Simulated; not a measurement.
# GdSe2 in the fluorite structure

Level of theory: DFT, PBE+U (U_eff = 6 eV on Gd 4f), scalar-relativistic, collinear spin; plane waves to 420 eV with PAW datasets, Γ-centred 8×8×8 mesh, 0.05 eV Gaussian smearing; PAW files: the program's generated set soft_2.

```
Gd Se
1.0
     0.00000    3.46255    3.46255
     3.46255    0.00000    3.46255
     3.46255    3.46255    0.00000
Gd Se
1 2
Direct
  0.00000 0.00000 0.00000
  0.25000 0.25000 0.25000
  0.75000 0.75000 0.75000
```

This is a trial structure made by placing the elements on a prototype's sites, so it needn't be the stable form.

Magnetic state: ferromagnetic, site spin moments Gd 7.03; Se -0.06 μB.

The run above is the reference. The same cell was run again with other input settings; several of them aren't fit for production, so the rows show the settings' effect and aren't properties of the material.

| keys changed | outcome | ΔE (meV/atom) | P (GPa) | gap on the mesh (eV) | cell moment (μB) | largest force component (eV/Å) | SCF iterations | rough core-seconds | new warnings |
| --- | --- | --- | --- | --- | --- | --- | --- | --- | --- |
| none (reference) | converged | 0.0 | 0.0 | metal | 6.96 | 0.000 | – | – | – |
| accuracy: "medium" | converged | 0.0 | 0.0 | metal | 6.96 | 0.000 | 13 | 17 | – |
| scf.lower_state_search: "light" | converged | 0.0 | 0.0 | metal | 6.96 | 0.000 | 13 | 17 | – |

ΔE is the energy with the smearing extrapolated to zero. It is left out where the change alters the Hamiltonian or the spin treatment. The varied runs start from atomic densities (corrected by the program's trained start where that serves), with the default search for lower states unless a row changes it, while the reference went on from a saved state, so a magnet may end in another state whatever the setting.

**Question.** What happens with these changes: basis.ecutwfc: 420 → "33.1 Ry"?

**Answer.** outcome converged, ΔE (meV/atom) -0.3, P (GPa) 0.0, gap on the mesh (eV) metal, cell moment (μB) 6.96, largest force component (eV/Å) 0.000, SCF iterations 12, rough core-seconds 20.

5 further runs (cut off, refused for memory, with changed atoms or starts, or in doubt) are left out.

Of the reference: For elements this heavy, spin–orbit coupling would shift levels and gaps; it isn't included here. The run wasn't fully tested for a lower electronic state. Site moments are of spin, integrated over atomic spheres. A displaced or strained copy of the relaxed cell lay 1.4 meV/atom lower, so the structure isn't a true minimum at this level, unless the mesh, which matters in a metal, makes it so. The moments were started parallel, and the real magnetic order may be another.

Hardware for the timed runs behind this: 2 threads of Arm Neoverse V2. The hosts were shared with other jobs. The program was a development build.
